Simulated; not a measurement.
Two states of ScCoF6

```
Co Sc F
1.0
     5.45939   -0.00222    0.00164
    -2.73162    4.72817   -0.00901
    -2.72894    1.56873    4.65984
Co Sc F
1 1 6
Direct
  0.94959 0.00008 0.01283
  0.49229 0.52321 0.47938
  0.21394 0.29868 0.23395
  0.73553 0.66561 0.22314
  0.34979 0.85555 0.21103
  0.85158 0.72425 0.77664
  0.25229 0.31166 0.78534
  0.57938 0.13448 0.71369
```

Single point with PBE, with U = 5.31 eV and J = 0.52 eV on Co d (all-electron-ortho-atomic projectors). Cutoff 420 eV, PAW datasets, 4×4×4 (shifted by 0, 0.5, 0.5 steps) k mesh, fermi-dirac filling (width 0.0759 eV).

State A: no moments (no spin polarisation). State B: Co1 up (collinear spin).

Q: Which state is lower, and how do they differ?

A: State B is lower by 204.5 meV an atom at zero smearing.

```csv
state,free energy (meV/atom),largest moment in a small sphere (μB),net moment (μB/cell),gap on mesh (eV),pressure (GPa),largest force (eV/Å)
A,204.4,0.00,0.00,1.19,-5.3,4.52
B,0.0,2.98,4.00,1.10,-2.1,3.50
```

Origin: a cell with some sites substituted, so it need not be a known compound. Caveats: an odd or shifted mesh can miss the band edges, so this level's true gap may be smaller; atoms or cell far from equilibrium; gaps of Fe, Co and Ni magnets come out low on these datasets.

Of two timed runs behind this (inputs of 8 atoms), the shorter took 27 s of wall time and the longer 63 s, on one thread (processor not recorded). The program was a development build.
